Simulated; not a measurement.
**Migration: Ag started in the widest void in zincblende ZnSe, 65 atoms, charge +1**

All numbers below come from DFT, PBEsol, PAW, plane waves.

Command:

```sh
dft run in.yaml --threads 8 --pin off --max-ram 118750MiB --runs-dir r --events-out ev --progress --plain --backend cuda --devices 0, --max-vram 170GiB
```

The input less its lattice and atoms:

```yaml
crystal:
  symmetry: { detect: false }
kpoints:
  mp_grid: { grid: [1, 1, 1], shift: [0.25, 0.25, 0.25] }
hamiltonian:
  xc: pbesol
total_charge: 1
scf:
  occupations: { method: fermi_dirac, width: 0.01 }
neb:
  images: 5
  f_tol: 0.06
  max_iterations: 90
  relax_end_points: true
```

First end, relaxed:

```
Zn Se Ag
1.0
    11.26675    0.00000    0.00000
     0.00000   11.26675    0.00000
     0.00000    0.00000   11.26675
Zn Se Ag
32 32 1
Direct
  0.99979 0.00015 0.00054
  0.99955 0.00000 0.49942
  0.00002 0.50038 0.99923
  0.99984 0.50020 0.50110
  0.49993 0.00045 0.99921
  0.49980 0.00020 0.50109
  0.49991 0.50037 0.00518
  0.49988 0.50034 0.49574
  0.24906 0.24959 0.00079
  0.23884 0.23919 0.48911
  0.23965 0.76064 0.01051
  0.24907 0.75094 0.49942
  0.76019 0.24012 0.01039
  0.75046 0.24957 0.49944
  0.75064 0.75111 0.00099
  0.76030 0.76068 0.48988
  0.24910 0.00003 0.24989
  0.25077 0.00025 0.75016
  0.25076 0.50017 0.25018
  0.24536 0.50036 0.75032
  0.75019 0.00023 0.25011
  0.74883 0.00047 0.75031
  0.74881 0.50030 0.25037
  0.75481 0.50030 0.75036
  0.99953 0.24954 0.24989
  0.99984 0.25113 0.75002
  0.99978 0.75057 0.25006
  0.00002 0.74927 0.75017
  0.49979 0.25112 0.25013
  0.49975 0.24579 0.75011
  0.49990 0.74927 0.25037
  0.50001 0.75520 0.75012
  0.12426 0.12470 0.12504
  0.12287 0.12324 0.62597
  0.12327 0.62376 0.12633
  0.12449 0.62566 0.62421
  0.62341 0.12366 0.12632
  0.62522 0.12492 0.62424
  0.62552 0.62592 0.12532
  0.63261 0.63296 0.61789
  0.37383 0.37424 0.12506
  0.36562 0.36616 0.61601
  0.37611 0.87647 0.12638
  0.37383 0.87512 0.62417
  0.87606 0.37652 0.12639
  0.87468 0.37427 0.62418
  0.87496 0.87538 0.12531
  0.87603 0.87651 0.62645
  0.37568 0.12322 0.37316
  0.37388 0.12491 0.87561
  0.37389 0.62568 0.37481
  0.36763 0.63298 0.88285
  0.87471 0.12472 0.37462
  0.87605 0.12363 0.87369
  0.87604 0.62375 0.37353
  0.87496 0.62596 0.87583
  0.12284 0.37605 0.37316
  0.12439 0.37432 0.87556
  0.12425 0.87515 0.37456
  0.12319 0.87641 0.87367
  0.62521 0.37431 0.37482
  0.63249 0.36798 0.88288
  0.62337 0.87645 0.37354
  0.62546 0.87539 0.87583
  0.49821 0.49859 0.74848
```

The last end differs by the jump below and was relaxed too.

Atom 65 (Ag) jumps. The converged band:

```
image  path length (Å)  energy (eV)  x of the mover (Å)  y (Å)  z (Å)
    0             0.00        0.000               5.613  5.617  8.433
    1             0.43        0.059               5.782  5.786  8.602
    2             0.86        0.183               6.005  6.010  8.825
    3             1.30        0.238               6.242  6.247  9.062
    4             1.82        0.156               6.529  6.534  9.350
    5             2.34       -0.031               6.810  6.815  9.631
    6             2.86       -0.137               7.037  7.041  9.857
```

Highest image (3):

```
Zn Se Ag
1.0
    11.26675    0.00000    0.00000
     0.00000   11.26675    0.00000
     0.00000    0.00000   11.26675
Zn Se Ag
32 32 1
Direct
  0.99862 0.99904 0.00079
  0.00221 0.00264 0.49963
  0.00099 0.50077 0.99950
  0.00071 0.50055 0.49826
  0.50034 0.00140 0.99949
  0.50013 0.00113 0.49826
  0.49317 0.49363 0.01581
  0.49985 0.50028 0.49616
  0.24623 0.24666 0.99807
  0.25245 0.25288 0.50277
  0.24278 0.76312 0.01302
  0.24623 0.74818 0.49656
  0.76270 0.24321 0.01301
  0.74775 0.24666 0.49656
  0.74783 0.74826 0.99815
  0.76270 0.76313 0.49310
  0.24930 0.00264 0.25254
  0.24793 0.00113 0.75047
  0.24793 0.50054 0.25104
  0.24583 0.50028 0.75019
  0.75046 0.99905 0.24894
  0.74916 0.00141 0.75068
  0.74915 0.50077 0.25131
  0.76548 0.49359 0.74354
  0.00221 0.24973 0.25254
  0.00071 0.24835 0.75045
  0.99862 0.75088 0.24894
  0.00098 0.74958 0.75066
  0.50013 0.24835 0.25102
  0.49984 0.24625 0.75016
  0.50034 0.74959 0.25131
  0.49322 0.76590 0.74347
  0.12311 0.12353 0.12524
  0.12629 0.12671 0.62463
  0.12366 0.62527 0.12598
  0.12310 0.62466 0.62394
  0.62485 0.12407 0.12597
  0.62424 0.12351 0.62393
  0.62363 0.62406 0.12538
  0.63107 0.63149 0.60913
  0.36811 0.36854 0.12832
  0.37811 0.37855 0.62844
  0.37756 0.87948 0.12939
  0.36811 0.87842 0.61844
  0.87906 0.37800 0.12939
  0.87799 0.36854 0.61844
  0.87232 0.87275 0.12265
  0.87906 0.87948 0.62790
  0.37431 0.12672 0.37661
  0.37361 0.12352 0.87456
  0.37360 0.62466 0.37342
  0.35881 0.63149 0.88138
  0.87491 0.12353 0.37344
  0.87566 0.12407 0.87517
  0.87565 0.62527 0.37398
  0.87505 0.62406 0.87397
  0.12628 0.37473 0.37662
  0.12309 0.37404 0.87456
  0.12310 0.87534 0.37343
  0.12365 0.87607 0.87517
  0.62423 0.37404 0.37342
  0.63104 0.35923 0.88140
  0.62485 0.87607 0.37398
  0.62363 0.87548 0.87396
  0.55405 0.55446 0.80436
```

(1) What are the barriers forward and back?

Time: 30 s of wall time on one NVIDIA GB200 with 8 processor threads, on a host shared with other runs; peak host memory 3.3 GiB.

Answers

(1) 0.238 eV forward and 0.375 eV back, at the single k point (¼, ¼, ¼) without its symmetry partners and without charge corrections. The two differ because the ends are different sites or relaxed into different distortions; from the lower end the barrier is the larger one. The one k point singles out an axis, so the ends can be distorted along it and jumps that symmetry makes equal can differ. The highest image climbed; that it is a first-order saddle isn't proved.
